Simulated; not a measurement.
# Mo2C: a trial structure relaxed, part 2 of 2

Aim: relax a trial structure of Mo2C and see where it ends.

DFT PBE, scalar-relativistic, plane waves, PAW. The steps go on from the part before.

## Step 4: Spin check on a coarse mesh

input.yaml

```yaml
crystal:
  lattice:
    - [4.4866002162, 0.0, 0.0]
    - [0.0, 4.4866002162, 0.0]
    - [0.0, 0.0, 4.4866002162]
  atoms:
    - { symbol: Mo, position: [0.25, 0.25, 0.25], spin: 1.0 }
    - { symbol: Mo, position: [0.75, 0.75, 0.25], spin: 1.0 }
    - { symbol: Mo, position: [0.25, 0.75, 0.75], spin: 1.0 }
    - { symbol: Mo, position: [0.75, 0.25, 0.75], spin: 1.0 }
    - { symbol: C, position: [0.0, 0.0, 0.0] }
    - { symbol: C, position: [0.5, 0.5, 0.5] }
basis:
  ecutwfc: 420
kpoints:
  mp_grid: { grid: [4, 4, 4] }
hamiltonian:
  xc: pbe
scf:
  occupations: { method: gaussian, width: 0.1 }
  lower_state_search: "off"
output:
  forces: true
  stress: true
  eigenvalues: true
  populations: true
magnetization:
  spin_polarized: true
```

The run is started by

```
dft run input.yaml --threads 1 --pin off --max-ram 2560MiB --backend cpu --events-out ev --progress --plain --runs-dir out
```

The log of the run, cut to the lines that bear on the results:

```text
[...]
SCF converged after 14 iterations
Magnetization: 0.0000 μB (32.0000 up, 32.0000 down)
Absolute magnetization: 0.0000 μB (∫|ρ↑−ρ↓|, with the PAW one-centre terms)
Spin contamination: 0.0000 ħ² per cell (⟨S²⟩ above its minimum at these occupations)
Per-site moments (μB) at R_I (Å): [(6.414896602068949e-7, 0.8013863887948782), (6.414896601429254e-7, 0.8013863887948781), (6.414896601198299e-7, 0.8013863887948781), (6.414896601084184e-7, 0.8013863887948781), (7.316670389280132e-7, 0.8013863887948781), (7.316670389970612e-7, 0.8013863887948782)]
Free energy (F): -20320.041020 eV
[...]
E sigma→0 (E₀):  -20320.030024 eV
Entropy (-TS):   -0.021992 eV (-3.665 meV/atom)
Fermi energy:    15.368010 eV
[...]
--- Forces (eV/Å), atoms counted from 1 ---
  atom   1  Mo     0.00000000    -0.00000000    -0.00000000
  atom   2  Mo     0.00000000    -0.00000000    -0.00000000
  atom   3  Mo     0.00000000     0.00000000     0.00000000
  atom   4  Mo     0.00000000    -0.00000000     0.00000000
  atom   5  C      0.00000000     0.00000000     0.00000000
  atom   6  C      0.00000000     0.00000000     0.00000000
[...]
--- Stress (GPa, compression-positive) ---
       -0.157301       0.000000       0.000000
       -0.000000      -0.157301       0.000000
        0.000000       0.000000      -0.157301
  P = ⅓ Tr σ = -0.1573 GPa (-1.573 kbar)
--- Band table (eV; the first three rows and the last of 20) ---
[...]
--- Löwdin populations: 6 sites ---
  site symbol       q [e]    m [muB]
     0     Mo     13.6281     0.0000
     1     Mo     13.6281     0.0000
     2     Mo     13.6281     0.0000
     3     Mo     13.6281     0.0000
     4      C      4.6121     0.0000
     5      C      4.6121     0.0000
  spilling = 0.004114 (of n_electrons = 64.000000)
```

It took 3.9 s on 1 thread of Intel Xeon 6975P-C (Granite Rapids), shared host; peak memory 0.4 GiB.

Per atom:

```tsv
atom	Löwdin electrons
Mo1	13.63
Mo2	13.63
Mo3	13.63
Mo4	13.63
C5	4.61
C6	4.61
```

The Löwdin counts miss 0.26 of the 64 electrons, which the atomic orbitals do not span, so they are no charges.

The same cell is solved with trial moments on Mo. The largest site moment that stays is 0.00 μB and the cell's total 0.00 μB. The workflow keeps spin only above 0.25 μB on a site, so the next run goes without spin.

## Step 5: Full relaxation

The end of the coarse run is made exact in the group found at a tolerance of 0.06 Å and reduced to its primitive cell.

input.yaml

```yaml
crystal:
  lattice:
    - [4.4866002162, 0.0, 0.0]
    - [0.0, 4.4866002162, 0.0]
    - [0.0, 0.0, 4.4866002162]
  atoms:
    - { symbol: Mo, position: [0.25, 0.25, 0.25] }
    - { symbol: Mo, position: [0.75, 0.75, 0.25] }
    - { symbol: Mo, position: [0.25, 0.75, 0.75] }
    - { symbol: Mo, position: [0.75, 0.25, 0.75] }
    - { symbol: C, position: [0.0, 0.0, 0.0] }
    - { symbol: C, position: [0.5, 0.5, 0.5] }
basis:
  ecutwfc: 420
kpoints:
  mp_grid: { grid: [8, 8, 8] }
hamiltonian:
  xc: pbe
scf:
  occupations: { method: gaussian, width: 0.1 }
output:
  forces: true
  stress: true
  eigenvalues: true
  write_density: true
  write_potential: true
  elf: true
  volumetric_format: npy
relax:
  adjacent_minimum: "off"
  f_tol: 0.01
  max_steps: 80
  cell: { stress_tol: 0.05 }
```

The run is started by

```
dft run input.yaml --threads 1 --pin off --max-ram 2560MiB --backend cpu --events-out ev --progress --plain --runs-dir out
```

The log of the run, cut to the lines that bear on the results:

```text
Warning: RAYON_NUM_THREADS=1 ignored (pool sized by the plan → 1); use --threads N
[...]
[... 4 set-up lines as earlier in the session ...]
[...]
Crystal: 6 atoms, lattice volume = 90.313 Å³
Basis set: ecut = 420 eV, 1791 PW (Γ), exchange–correlation on 60×60×60 points (8 copies of the dense FFT grid, shifted against one another)
Bands: 39, of which v1, the nominal top of the filled ones, is band 32 counted from 1 (31 counted from 0)
[... 1 set-up line as earlier in the session ...]
Space group: Pn-3m (ITA 224), of the structure as read, at distance tolerance 4.5e-5 Å
k-points: 35 of 512
[...]
SCF iter   1: F=—  HF=-20320.023047 eV  |F-HF|=—  |Δ(HF+E_count)|=         —  Δρ=9.09e-3  dr2=3.98e-2  ethr=1.77e-3  ⟨swp⟩=5.0  Hψ=4814  notcnv=0
[...]
        0.000000       0.016855       0.000000
       -0.000000       0.000000       0.016855
  P = ⅓ Tr σ = 0.0169 GPa (0.169 kbar)
--- Band table (eV; the first three rows and the last of 35) ---
[...]
--- Relaxed structure (2 steps of the walk, 2 accepted, 1 SCFs on fresh bases) ---
  F+E_penalty+E_count = -20320.01531904 eV   max|allowed force component| = 1.912e-16 eV/Å   (the final SCF, on the basis selected at the relaxed cell)
  cell:  # Å, volume = 90.2720 Å³
    - [4.4859155563689335, -6.419766481290786e-35, -3.209883240645393e-35]
    - [-6.419766481290786e-35, 4.4859155563689335, 0.0]
    - [-3.209883240645393e-35, 0.0, 4.4859155563689335]
  atoms:
    - { symbol: Mo, position: [0.25, 0.25, 0.25] }
    - { symbol: Mo, position: [0.7500000000000001, 0.7500000000000001, 0.25] }
    - { symbol: Mo, position: [0.25, 0.7500000000000001, 0.7500000000000001] }
    - { symbol: Mo, position: [0.7500000000000001, 0.25, 0.7500000000000001] }
    - { symbol: C, position: [-4.0243374400589715e-36, 2.1984806385507342e-36, 1.397339388909365e-36] }
    - { symbol: C, position: [0.5, 0.5, 0.5] }
```

Wall time 11 s (1 thread of Intel Xeon 6975P-C (Granite Rapids), shared host); peak memory 0.44 GiB.

Relaxation path:

```
step  energy from step 1 (eV/cell)  largest force component (eV/Å)  pressure (GPa)  volume (Å³)
   1                        0.0000                          0.0000           -0.08        90.31
   2                        0.0000                          0.0000            0.02        90.27
   3                        0.0000                          0.0000            0.02        90.27
```

Step 1 is the start. Step 3 repeats the geometry before it on a plane-wave basis chosen anew for that cell, so its energy need not be comparable with the rows above.

|  | before | after | change |
| --- | --- | --- | --- |
| a (Å) | 4.487 | 4.486 | 0.0 % |
| b (Å) | 4.487 | 4.486 | 0.0 % |
| c (Å) | 4.487 | 4.486 | 0.0 % |
| volume (Å³/atom) | 15.05 | 15.05 | 0.0 % |
| shortest distance (Å) | 1.943 | 1.942 | 0.0 % |
| space group (0.01 Å) | Pn-3m | Pn-3m | same |

The run keeps the 48 symmetry operations of the start, so it could not have lowered the symmetry.

Density in a lattice plane of the grid's cell (edges 4.49 and 4.49 Å, at 0.250 of the third edge), which holds Mo.

Ten even steps from '0' (0.09 e/Å³) to '9' (6.53 e/Å³):
```
000000000000000001110000
000000000000000123432100
000000000000001357775310
000000000000012589998520
000000000000013689999621
000000000000012589998520
000000000000001357876310
000000000000000123432100
000000000000000011110000
000000000000000000000000
000001111000000000000000
000123432100000000000000
001367875310000000000000
002589998521000000000000
012699998631000000000000
002589998521000000000000
001357775310000000000000
000123432100000000000000
000001110000000000000000
000000000000000000000000
```
Columns run along the first of these edges and rows up along the second, over one cell in 24 and 20 even steps from the bottom left corner. Atoms in the plane (fractional): Mo at (0.25, 0.25), Mo at (0.75, 0.75).

ELF in the same plane.

Ten even steps from '0' (0.12) to '9' (0.74):
```
554310000233322233321123
344310001222223578876421
112210001111125899999741
001100000000026997679961
000000000000026985358972
000000000100026997679972
011110001221114799999852
122210011344212467887631
333210001345532123333222
332100000135653100000123
322233332123554310001233
113678876421244311001222
025899999741112210001111
027997679962000100000000
027985358962000000000000
016997679962000000000110
114799999852111110001221
312467887532222210001344
532112333222333200001345
653100000123332100000135
```
Columns run along the first of these edges and rows up along the second, over one cell in 24 and 20 even steps from the bottom left corner. Atoms in the plane (fractional): Mo at (0.25, 0.25), Mo at (0.75, 0.75).

Both are smooth fields of the valence electrons: close to the nuclei they are not physical.

The highest ELF values outside the cores: 0.78 beside C, off the lines to its neighbours, 0.7 Å from C; 0.78 in the shell around C, 0.6 Å from C.

## Step 6: Changing settings: ecutwfc 700 eV, occupations.method methfessel_paxton, occupations.width 0.025, accuracy high

input.yaml

```yaml
crystal:
  lattice:
    - [4.4859155564, 0.0, 0.0]
    - [0.0, 4.4859155564, 0.0]
    - [0.0, 0.0, 4.4859155564]
  atoms:
    - { symbol: Mo, position: [0.25, 0.25, 0.25] }
    - { symbol: Mo, position: [0.75, 0.75, 0.25] }
    - { symbol: Mo, position: [0.25, 0.75, 0.75] }
    - { symbol: Mo, position: [0.75, 0.25, 0.75] }
    - { symbol: C, position: [0.0, 0.0, 0.0] }
    - { symbol: C, position: [0.5, 0.5, 0.5] }
basis:
  ecutwfc: "700 eV"
kpoints:
  mp_grid: { grid: [8, 8, 8] }
hamiltonian:
  xc: pbe
scf:
  occupations: { method: methfessel_paxton, width: 0.025 }
output:
  forces: true
  eigenvalues: true
  stress: true
accuracy: high
```

The run is started by

```
dft run input.yaml --threads 1 --pin off --max-ram 2560MiB --backend cpu --events-out ev --progress --plain --runs-dir out
```

The log of the run, cut to the lines that bear on the results:

```text
Warning: RAYON_NUM_THREADS=1 ignored (pool sized by the plan → 1); use --threads N
[...]
[... 4 set-up lines as earlier in the session ...]
[...]
Crystal: 6 atoms, lattice volume = 90.272 Å³
Basis set: ecut = 700 eV, 3791 PW (Γ), exchange–correlation on 90×90×90 points (8 copies of the dense FFT grid, shifted against one another)
Bands: 39, of which v1, the nominal top of the filled ones, is band 32 counted from 1 (31 counted from 0)
[... 2 set-up lines as earlier in the session ...]
k-points: 35 of 512
[...]
SCF iter   1: F=—  HF=-20320.018263 eV  |F-HF|=—  |Δ(HF+E_count)|=         —  Δρ=9.10e-3  dr2=4.06e-2  ethr=1.77e-3  ⟨swp⟩=5.9  Hψ=4977  notcnv=0  defer=2
[...]
SCF converged after 8 iterations
Stability not checked: this state was not tested for a lower state beside it, because cold or Methfessel-Paxton smearing, or corrected tetrahedra, fill the levels in a way that the test cannot read (fill_not_monotonic; see scf.lower_state_search)
Free energy (F): -20320.010432 eV
[...]
E sigma→0 (E₀):  -20320.010095 eV
Entropy (-TS):   -0.001348 eV (-0.225 meV/atom)
Fermi energy:    15.240412 eV
[...]
--- Forces (eV/Å), atoms counted from 1 ---
  atom   1  Mo     0.00000000    -0.00000000    -0.00000000
  atom   2  Mo     0.00000000    -0.00000000    -0.00000000
  atom   3  Mo     0.00000000    -0.00000000     0.00000000
  atom   4  Mo     0.00000000    -0.00000000     0.00000000
  atom   5  C     -0.00000000    -0.00000000    -0.00000000
  atom   6  C      0.00000000     0.00000000     0.00000000
[...]
--- Stress (GPa, compression-positive) ---
       -0.004861       0.000000       0.000000
       -0.000000      -0.004861       0.000000
        0.000000       0.000000      -0.004861
  P = ⅓ Tr σ = -0.0049 GPa (-0.049 kbar)
--- Band table (eV; the first three rows and the last of 35) ---
[...]
```

It took 7 s on 1 thread of Intel Xeon 6975P-C (Granite Rapids), shared host; peak memory 0.55 GiB.

```tsv
run	ending	energy change	pressure (GPa)	gap (eV)	force (eV/Å)	cycles	time
step 5	converged	0	0.0	0.00	0.00	-	11 s
variant	converged	-1.3 meV/atom (σ→0)	0.0	0.00	0.00	8	7 s
```

Changing the cutoff, smearing and accuracy level moves the energy by -1.3 meV/atom (σ→0 values). More than one kind of setting changed, and this run alone doesn't tell their shares apart.

## Step 7: Results

What follows sums up all 2 parts. Changes of volume or cell count from the first structure of part 1.

| quantity | value |
| --- | --- |
| symmetry at the end (tolerance 0.05 Å) | space group Pn-3m (No. 224) |
| conventional cell | a = 4.486 Å, b = 4.486 Å, c = 4.486 Å, α = 90.00°, β = 90.00°, γ = 90.00° |
| volume | 15.05 Å³/atom |
| energy over the elements | +1.00 eV/atom |
| gap on the mesh | none (metal) |

In words: The space group Pn-3m (No. 224) is kept, and the volume per atom shrinks by 15.6 % from the first guess. The formation energy is positive, so the separate elements lie lower. No finished test with a distortion of lower symmetry is shown, so the end may be a saddle point. Other magnetic orders were not searched.
